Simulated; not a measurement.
Level of theory: DFT PBE, scalar-relativistic, plane waves, PAW. All cells share a 420 eV cutoff and Γ-centred k meshes spaced at most about 0.3 Å⁻¹ (about 0.25 or finer for metals, 2π included). No spin polarisation.

Temperature and zero-point effects are left out.

Compare these two cells of ZrTi3Ge8, each relaxed at this level.

A.

```
Zr Ti Ge
1.0
     4.38409   -4.46509    0.00000
     4.38409    4.46509    0.00000
     0.00000    0.00000    5.13330
Zr Ti Ge
1 3 8
Direct
  0.50000 0.50000 0.00000
  0.00000 0.00000 0.50000
  0.00000 0.50000 0.24928
  0.50000 0.00000 0.75072
  0.83560 0.83560 0.00000
  0.32765 0.32765 0.50000
  0.67240 0.16224 0.25594
  0.16224 0.67240 0.74406
  0.32760 0.83776 0.25594
  0.83776 0.32760 0.74406
  0.16440 0.16440 0.00000
  0.67235 0.67235 0.50000
```

B.

```
Zr Ti Ge
1.0
     2.55971   -4.47821    0.00000
     2.55971    4.47821    0.00000
     0.00000    0.00000    8.76274
Zr Ti Ge
1 3 8
Direct
  0.00000 0.00000 0.00000
  0.50000 0.50000 0.50000
  0.00000 0.50000 0.25117
  0.50000 0.00000 0.74883
  0.00000 0.00000 0.66313
  0.50000 0.50000 0.17248
  0.00000 0.00000 0.33687
  0.50000 0.50000 0.82752
  0.00000 0.50000 0.58008
  0.50000 0.00000 0.08764
  0.00000 0.50000 0.91236
  0.50000 0.00000 0.41992
```

Task: Which placement of the atoms is lower in energy, and by how much?

Result: They are level within the accuracy (4 meV/atom apart, with A the lower in these runs). The two share one framework of sites and differ in which element sits where. A has space group C222 (No. 21), 16.7 Å³/atom and no gap on its mesh; B has space group C222 (No. 21), 16.7 Å³/atom and no gap. Counting Ge atoms around Ti and Zr (those within 1.25 times the shortest such distance or 1.15 times the sum of covalent radii, 1.27 where that leaves under three; a plus sign parts nearer from farther groups; a slash parts the counts of unlike sites), A has Zr 10, Ti 10/4+6 and B has Zr 4+6, Ti 10. In A, Zr has 4 Ge at 2.73 Å, 6 Ge at 2.94–2.98 Å and 4 Ti at 3.38 Å; Ti on a site of symmetry 222 is surrounded by 4 Ge at 2.62 Å, 6 Ge at 2.87–2.94 Å and 4 Ti at 3.38 Å; Ge on a site of symmetry 2 has 2 Ge at 2.65 Å, 2 Ti at 2.68 Å, 3 Ge at 2.88–2.94 Å, 1 Zr at 2.94 Å, 2 Ti at 2.94 Å and 4 Ge at 3.35–3.44 Å; 3 more sites not described. In B, Zr is surrounded by 4 Ge at 2.69 Å, 6 Ge at 2.95–2.97 Å and 4 Ti at 3.39 Å; Ti on a site of symmetry 222 has 4 Ge at 2.67 Å, 6 Ge at 2.87–2.93 Å and 4 Ti at 3.38 Å; around Ge on its first site lie 2 Ge at 2.68 Å, 2 Ti at 2.69 Å, 3 Ge at 2.86–2.94 Å, 2 Ti at 2.93 Å, 1 Zr at 2.95 Å and 4 Ge at 3.35–3.38 Å; 4 more sites not described. Both come from invented guesses. Shaken at random and relaxed again, A came back. Shaken at random and relaxed again, B came back. The lowest form computed isn't among them: it has space group Amm2 (No. 38), 16.9 Å³/atom and lies 9 meV/atom below the best shown.

The k mesh leaves some 4 meV/atom of noise in the energy of each metallic cell.
